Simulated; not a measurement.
input.yaml

```yaml
crystal:
  lattice:
    - [3.7914179728, 0.0, 0.0]
    - [-1.8957089864, 3.2834642808, 0.0]
    - [0.0, 0.0, 12.1623718898]
  atoms:
    - { symbol: Nd, position: [0.0, 0.0, 0.0], spin: 3.703 }
    - { symbol: Nd, position: [0.0, 1.0, 0.5], spin: 3.703 }
    - { symbol: Nd, position: [0.3333333333, 0.6666666667, 0.75], spin: 3.681 }
    - { symbol: Nd, position: [0.6666666667, 0.3333333333, 0.25], spin: 3.681 }
hamiltonian:
  xc: blyp
  pseudopotentials:
    kind: paw
    paw:
      Nd: "pseudopotentials/Nd.paw"
basis:
  ecutwfc: 420
  fft_grid_basis: typed
kpoints:
  mp_grid: { grid: [13, 13, 4], shift: [0, 0, 0] }
magnetization:
  spin_polarized: true
scf:
  occupations: { method: fermi_dirac, width: 0.05 }
output:
  stress: true
```

Terminal output

```
band count auto-derived: 59 (N_el = 56.0; filled up to band 28; 43 by the electrons, moments and atoms)
Engine: dft, aarch64-unknown-linux-gnu
Pseudopotentials: kind: paw
Pseudopotential: Nd, paw, valence charge 14, recommended cutoff 420 eV (normal) 
Functional definition: BLYP
  parameter beta = 0.0042
  parameter a = 0.04918
  parameter b = 0.132
  parameter c = 0.2533
  parameter d = 0.349
  exchange = b88_x(beta = beta)
  correlation = lyp_c(a = a, b = b, c = c, d = d)
Crystal: 4 atoms, lattice volume = 151.409 Å³
Basis set: ecut = 420 eV, 2969 PW (Γ), exchange–correlation on 54×54×180 points (8 copies of the dense FFT grid, shifted against one another)
Bands: 59, of which v1, the nominal top of the filled ones, is band 28 counted from 1 (27 counted from 0)
Symmetry: 24 space group operations
Space group: P63/mmc (ITA 194), of the structure as read, at distance tolerance 5.3e-5 Å
Magnetic group: BNS 194.263 (UNI 1493), of the structure as read, at distance tolerance 5.3e-5 Å
k-points: 63 of 676
Non-local potential: Nd, projectors of the file, l = 0: 3, l = 1: 2, l = 2: 2, l = 3: 3
PAW form: soft (Blöchl's): semilocal exchange-correlation on the pseudo side does not see the compensation charge
PAW frozen core: Nd, regenerated for the run's functional, and the local potential with it (the file was generated under x = pbe(κ = 0.804, μ = 0.2195149727645171), c = pbe(β = 0.06672455060314922))
PAW one-centre angular grid: Nd, 590 points (default); XC on 64 Gauss nodes
Initial density: superposition of atomic densities (chi_scale 0.1, normalization cell)
Starting moments: Σ|m| = 14.768 μB on 4 of 4 sites
Initial wavefunctions: pseudopotential atomic-orbital guess
Functional: x = b88, c = lyp
iter 1 solved again at ethr=7.54e-5 eV; its pass at ethr=3.10e-3 eV (dr2=4.22e-2 eV) is discarded
SCF iter   1: F=—  HF=-29398.520098 eV  |F-HF|=—  |Δ(HF+E_count)|=         —  Δρ=5.39e-2 (↑5.39e-2 ↓4.92e-2)  dr2=4.18e-2  dr2_m=3.66e0  M=14.982 μB ∫|m|=14.982 μB  β_m=0.30  ethr=7.54e-5  ⟨swp⟩=2.1  Hψ=33722  notcnv=0
...
Magnetization: 15.6778 μB (35.8389 up, 20.1611 down)
Absolute magnetization: 15.6778 μB (∫|ρ↑−ρ↓|, with the PAW one-centre terms)
Spin contamination: 0.0283 ħ² per cell (⟨S²⟩ above its minimum at these occupations)
Per-site moments (μB) at R_I (Å): [(3.70285522099467, 1.5454620851962162), (3.7028552209946723, 1.5454620851962162), (3.6806261221455316, 1.5454620851962162), (3.6806261221455356, 1.5454620851962162)]
Free energy (F): -29403.900652 eV
Harris-Foulkes:  -29403.900652 eV  (|F-HF|=1.47e-9)
Internal energy: -29403.802355 eV  (E = F + TS)
E sigma→0 (E₀):  -29403.851504 eV
Entropy (-TS):   -0.098297 eV (-24.574 meV/atom)
Fermi energy:    11.217659 eV
--- Per-component energies (eV) ---
  E_band       = -115.352238
  E_kinetic    = 1417.588545
  E_local      = -3294.859903  (includes V_loc(G=0)·N_el)
  E_nonlocal   = 225.275986
  E_hartree    = 1298.620316
  E_xc         = -870.691886
  E_vxc        = -935.344552  (∫ρ·V_xc dr)
  E_paw        = -23325.000231  (= ΣΔE_a)
  E_vpaw       = -125.252911  (= ΣTr[D̂ρ^β])
  E_aug_tail   = -0.000000  (compensation charges beyond the density's cutoff)
  E_ewald      = -4855.314151
  E_core_change = 0.578968  (= ΣΔE_core)
  E_smearing   = -0.098297  (= −TS)
  E_closure    = -0.000000  (closes the sum)
  Σ components = -29403.900652   (vs F -29403.900652, Δ=0.00e0)
--- Stress (GPa, compression-positive) ---
        0.515616       0.000000      -0.000000
        0.000000       0.515616      -0.000000
        0.000000       0.000000       1.019952
  P = ⅓ Tr σ = 0.6837 GPa (6.837 kbar)
--- Band table (eV; the first three rows and the last of 154) ---
  k-point 0 ↑: bands = ["-26.2739", "-26.2318", "-26.2158", "-26.1729", "-7.9711", "-7.5509", "-7.5364", "-7.2257", "-7.2257", "-7.1730", "-7.1730", "-7.1539", "-7.1539", "-7.1001", "-7.1001", "-7.0751", "7.4008", "8.7448", "8.7673", "9.3876", "10.6477", "10.6848", "10.6984", "10.6984", "10.7085", "10.7111", "10.7111", "10.7175", "10.7247", "10.7247", "10.7406", "10.7406", "10.8663", "10.9572", "10.9990", "11.1745", "11.8203", "11.8275", "11.8275", "11.8375", "11.8375", "11.9021", "11.9035", "11.9071", "11.9071", "11.9160", "11.9305", "11.9305", "12.3123", "12.3415", "12.5562", "12.5562", "12.5905", "12.5905", "12.8731", "13.0867", "13.0867", "13.1808", "13.1808"]
  k-point 1 ↑: bands = ["-26.2702", "-26.2444", "-26.2030", "-26.1767", "-7.9398", "-7.7117", "-7.3697", "-7.2211", "-7.2211", "-7.1890", "-7.1890", "-7.1378", "-7.1378", "-7.1125", "-7.1048", "-7.1048", "7.5080", "8.2629", "9.1430", "9.3815", "10.6522", "10.6769", "10.7005", "10.7005", "10.7099", "10.7099", "10.7133", "10.7186", "10.7261", "10.7261", "10.7378", "10.7378", "10.8968", "10.9519", "11.0294", "11.1592", "11.8353", "11.8353", "11.8364", "11.8454", "11.8454", "11.8927", "11.8936", "11.8936", "11.9092", "11.9124", "11.9124", "11.9184", "12.3741", "12.4383", "12.6132", "12.6132", "12.6557", "12.6557", "12.8015", "13.0032", "13.0032", "13.0470", "13.0900"]
  k-point 2 ↑: bands = ["-26.2598", "-26.2598", "-26.1874", "-26.1874", "-7.8496", "-7.8496", "-7.2172", "-7.2172", "-7.2081", "-7.2081", "-7.2081", "-7.2081", "-7.1183", "-7.1183", "-7.1183", "-7.1183", "7.8131", "7.8131", "9.3307", "9.3307", "10.6634", "10.6634", "10.7056", "10.7056", "10.7056", "10.7056", "10.7184", "10.7184", "10.7314", "10.7314", "10.7314", "10.7314", "10.9342", "10.9342", "11.1060", "11.1060", "11.8535", "11.8535", "11.8535", "11.8535", "11.8695", "11.8695", "11.8826", "11.8826", "11.8826", "11.8826", "11.9170", "11.9170", "12.6218", "12.6218", "12.6555", "12.6555", "12.7271", "12.7271", "12.7271", "12.7271", "12.9303", "12.9303", "12.9303"]
  k-point 76 ↓: bands = ["-24.6273", "-24.6257", "-24.6139", "-24.6124", "-6.6247", "-6.6046", "-6.5864", "-6.4919", "-6.4667", "-6.4499", "-6.3366", "-6.3018", "-6.1938", "-6.0936", "-6.0820", "-6.0335", "10.8816", "10.8884", "11.1585", "11.4124", "11.4612", "11.6275", "11.6479", "11.7069", "12.4518", "12.5111", "12.6136", "12.6780", "13.0193", "13.0857", "13.0909", "13.1023", "13.1087", "13.1471", "13.1981", "13.2054", "13.2736", "13.2741", "13.2923", "13.3360", "13.6056", "13.6174", "13.6364", "13.6397", "13.6745", "13.6860", "13.7135", "13.7340", "13.7706", "13.7952", "13.8058", "13.8293", "13.8403", "13.8664", "13.8946", "13.9101", "14.5901", "14.6445", "15.4501"]
```

Open f shells have many self-consistent states, so the state found may not be the lowest.

Run time: the BLYP equation of state behind this (4 atoms in its input) took 25 min (wall time) on 4 threads (processor not recorded). The program was a development build.
